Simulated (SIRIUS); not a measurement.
# NbTe2 (C2/m) in SIRIUS: reference runs

How does NbTe2 come out in PBE? The cell is run as given.

Program: SIRIUS 7.10.0. These are calculated values, not measurements. Logs are shortened: lines on timing, memory, paths and dates and some standing lists are left out, and cuts for length are marked. The log counts tension as positive stress, the text compression.

## (1) Starting point

Symmetry: C2/m, No. 12, monoclinic system. The conventional cell has a = 7.177 Å, b = 4.400 Å, c = 5.061 Å, α = 90.00°, β = 90.04°, γ = 90.00°. Nb (site symmetry 2/m) is surrounded by 6 Te at 2.68 to 2.97 Å. Te (site symmetry m) has 3 Nb at 2.68 to 2.97 Å as nearest neighbours.

The cell was built by a generator and isn't the measured one.

## (2) Single point, PBE

File sirius.json:

```json
{
  "control": {
    "processing_unit": "cpu",
    "verbosity": 2,
    "num_bands_to_print": 32,
    "print_forces": true,
    "print_stress": true
  },
  "parameters": {
    "electronic_structure_method": "pseudopotential",
    "xc_functionals": ["XC_GGA_X_PBE", "XC_GGA_C_PBE"],
    "gk_cutoff": 9.1,
    "pw_cutoff": 18.2,
    "ngridk": [7, 7, 5],
    "shiftk": [0, 0, 0],
    "smearing": "fermi_dirac",
    "smearing_width": 0.0018374661,
    "num_bands": 32,
    "num_mag_dims": 0,
    "num_dft_iter": 100,
    "energy_tol": 1e-08,
    "density_tol": 1e-06
  },
  "iterative_solver": {
    "type": "davidson",
    "min_tolerance": 1e-09,
    "tolerance_scale": [0.1, 0.25]
  },
  "mixer": {
    "type": "anderson",
    "beta": 0.7,
    "max_history": 8
  },
  "settings": {
    "tol_ne": 1e-10,
    "pseudo_grid_cutoff": 6.5
  },
  "unit_cell": {
    "lattice_vectors": [
      [6.781681818603, -4.157305860254, 0.0],
      [6.781681818603, 4.157305860254, 0.0],
      [-0.006676648063, 0.0, 9.563593491421]
    ],
    "atom_coordinate_units": "lattice",
    "atom_types": ["Nb", "Te"],
    "atom_files": {
      "Nb": "Nb.json",
      "Te": "Te.json"
    },
    "atoms": {
      "Nb": [
        [0.0, 0.0, 0.0]
      ],
      "Te": [
        [0.6879, 0.6879, 0.2889],
        [0.3121, 0.3121, 0.7111]
      ]
    }
  }
}
```

Potentials or basis: PseudoDojo 0.4.1 PBE standard (scalar relativistic).

On the command line:

```sh
$ upf_to_json Nb.upf
$ upf_to_json Te.upf
$ OMP_NUM_THREADS=1 sirius.scf --input=sirius.json --output=out.json --task=0
```

Standard output:

```text
[info] SIRIUS version : 7.10.0
[info] number of MPI ranks           : 1
[info] MPI grid                      : 1 1
[info] maximum number of OMP threads : 1
[fft] FFT context for density and potential
[fft] =====================================
[fft]   comm size                             : 1
[fft]   plane wave cutoff                     : 18.2
[fft]   grid size                             : 50 50 60   total : 150000
[fft]   grid limits                           : -24 25   -24 25   -29 30
[fft]   number of G-vectors within the cutoff : 27403
[fft]   local number of G-vectors             : 27403
[fft]   number of G-shells                    : 14134
[fft] FFT context for coarse grid
[fft] =====================================
[fft]   comm size                             : 1
[fft]   plane wave cutoff                     : 18.2
[fft]   grid size                             : 50 50 60   total : 150000
[fft]   grid limits                           : -24 25   -24 25   -29 30
[fft]   number of G-vectors within the cutoff : 27403
[fft]   local number of G-vectors             : 27403
[fft]   number of G-shells                    : 14134
[unit cell] lattice vectors
[unit cell]   a1 :       6.7816818186     -4.1573058603      0.0000000000
[unit cell]   a2 :       6.7816818186      4.1573058603      0.0000000000
[unit cell]   a3 :      -0.0066766481      0.0000000000      9.5635934914
[unit cell] reciprocal lattice vectors
[unit cell]   b1 :       0.4632468372     -0.7556799425      0.0003234073
[unit cell]   b2 :       0.4632468372      0.7556799425      0.0003234073
[unit cell]   b3 :      -0.0000000000      0.0000000000      0.6569900020
[unit cell] unit cell volume :       539.26283522 [a.u.^3]
[unit cell] 1/sqrt(omega)    :         0.04306255
[unit cell] MT volume        :         0.00000000 ( 0.00%)
[unit cell] IT volume        :       539.26283522 (100.00%)
[unit cell] number of atom types : 2
[unit cell] type id : 0 symbol : Nb mt_radius :  16.790000 num_atoms : 1
[unit cell] type id : 1 symbol : Te mt_radius :  12.930000 num_atoms : 2
[unit cell] total number of atoms : 3
[unit cell] number of symmetry classes : 2
[unit cell] number of PAW atoms : 0
[unit cell] atom id  type id  class id             position                      vector_field
[unit cell] ------------------------------------------------------------------------------------------
[unit cell]      0        0        0      0.00000   0.00000   0.00000      0.00000   0.00000   0.00000
[... 348 lines left out ...]
[find] Total energy                   :    -271.98239108 (Ha),    -543.96478217 (Ry)
[find] Free energy (E-TS)             :    -271.98351803 (Ha),    -543.96703607 (Ry)
[find] band gap (eV)                  :       0.00000000
[find] Efermi                         :       0.44999535
[find] iteration : 12, RMS : 1.740695448219e-08, energy difference : 2.343256255699e-09
[find] Hartree energy of density residual : 4.068352101688e-14
[find] bands are converged : true
[find] iterative solver converged : true
[find] converged after 13 SCF iterations!
[find] Charges and magnetic moments
[find] --------------------------------------------------------------------------------
[find] total charge          : 45.000000
[find] Energy
[find] --------------------------------------------------------------------------------
[find] valence_eval_sum               :     -20.92178663
[find] <rho|V^{XC}>                   :     -40.00434941
[find] <rho|E^{XC}>                   :     -62.33371068
[find] <mag|B^{XC}>                   :       0.00000000
[find] <rho|V^{H}>                    :     118.39314728
[find] one-electron contribution      :     -99.31058451 (Ha),    -198.62116902 (Ry)
[find] hartree contribution           :      59.19657364
[find] xc contribution                :     -62.33371068
[find] ewald contribution             :    -169.53466869
[find] PAW contribution               :       0.00000000
[find] smearing (-TS)                 :      -0.00112695
[find] SCF correction                 :      -0.00000085
[find] Total energy                   :    -271.98239108 (Ha),    -543.96478217 (Ry)
[find] Free energy (E-TS)             :    -271.98351803 (Ha),    -543.96703607 (Ry)
[find] band gap (eV)                  :       0.00000000
[find] Efermi                         :       0.44999535
[ground_state] === stress tensor components [kbar] ===
[ground_state] === stress_kin ===
[ground_state] -48006.832845    0.000000   49.668074
[ground_state]     0.000000-47977.022682    0.000000
[ground_state]    49.668074    0.000000-48254.014948
[ground_state] === stress_har ===
[ground_state] -11648.953619    0.000000 1345.363080
[ground_state]     0.000000-10589.043090    0.000000
[ground_state]  1345.363080    0.000000-10058.371292
[ground_state] === stress_ewald ===
[ground_state] 28991.860885   -0.000000 2545.435193
[ground_state]    -0.00000031344.622525    0.000000
[ground_state]  2545.435193    0.00000032157.958617
[ground_state] === stress_vloc ===
[ground_state]  6126.513300    0.000000-3919.514729
[ground_state]     0.000000 2639.228118   -0.000000
[ground_state] -3919.514729   -0.000000 1397.469767
[ground_state] === stress_xc ===
[ground_state] -11828.099257    0.000000    4.297692
[ground_state]     0.000000-11822.687090   -0.000000
[ground_state]     4.297692   -0.000000-11824.228157
[ground_state] === stress_core ===
[ground_state] 19228.493052   -0.000000   -0.366908
[ground_state]    -0.00000019227.739188    0.000000
[ground_state]    -0.366908    0.00000019229.438995
[ground_state] === stress_nonloc ===
[ground_state] 17131.515445   -0.000000   47.600508
[ground_state]    -0.00000017215.034575    0.000000
[ground_state]    47.600508    0.00000017204.043160
[ground_state] === stress_us_nl ===
[ground_state] 17131.515445   -0.000000   47.600508
[ground_state]    -0.00000017215.034575    0.000000
[ground_state]    47.600508    0.00000017204.043160
[ground_state] === stress_total ===
[ground_state]    -5.503039    0.000000   72.482909
[ground_state]     0.000000   37.871545    0.000000
[ground_state]    72.482909    0.000000 -147.703858
[ground_state] ==== total Forces in Ha/bohr =====
[ground_state] atom:    0, force:       0.0000000      0.0000000      0.0000000
[ground_state] atom:    1, force:      -0.0231505     -0.0000000     -0.0068556
[ground_state] atom:    2, force:       0.0231505      0.0000000      0.0068556
[ground_state] ==== ultrasoft contribution from Qij =====
[ground_state] atom:    0, force:       0.0000000      0.0000000      0.0000000
[ground_state] atom:    1, force:       0.0000000      0.0000000      0.0000000
[ground_state] atom:    2, force:       0.0000000      0.0000000      0.0000000
[ground_state] ==== non-local contribution from Beta-projector =====
[ground_state] atom:    0, force:       0.0000000      0.0000000      0.0000000
[ground_state] atom:    1, force:      -0.0011402      0.0000000     -0.1357572
[ground_state] atom:    2, force:       0.0011402      0.0000000      0.1357572
[ground_state] ==== contribution from local potential =====
[ground_state] atom:    0, force:       0.0000000      0.0000000      0.0000000
[ground_state] atom:    1, force:       1.1799086      0.0000000     -2.4345503
[ground_state] atom:    2, force:      -1.1799086      0.0000000      2.4345503
[ground_state] ==== contribution from core density =====
[ground_state] atom:    0, force:       0.0000000      0.0000000      0.0000000
[ground_state] atom:    1, force:      -0.0013263      0.0000000      0.0062090
[ground_state] atom:    2, force:       0.0013263      0.0000000     -0.0062090
[ground_state] ==== Ewald forces from ions =====
[ground_state] atom:    0, force:       0.0000000      0.0000000      0.0000000
[ground_state] atom:    1, force:      -1.2005928     -0.0000000      2.5572429
[ground_state] atom:    2, force:       1.2005928      0.0000000     -2.5572429
[~DFT_ground_state] local op. applied: 72591
[~DFT_ground_state] evp. work count: 9065.57
[~DFT_ground_state] number of iterative solver steps: 4188
```

Run time: 8.3 min. Hardware: 1 thread of Arm Neoverse V1, shared host; peak memory 1.3 GiB.

Results:

```
Free energy            : -7401.0486 eV
Pressure               : 3.8 GPa
Largest force          : 1.242 eV/Å
Band gap on the k mesh : none (metal or under the smearing width)
```

Forces on the atoms (eV/Å):
```
Nb   0.000  0.000  0.000
Te  -1.190  0.000 -0.353
Te   1.190  0.000  0.353
```

Caveat: forces of over 1 eV/Å show positions far from the minimum, so gaps and moduli don't describe the material at rest.
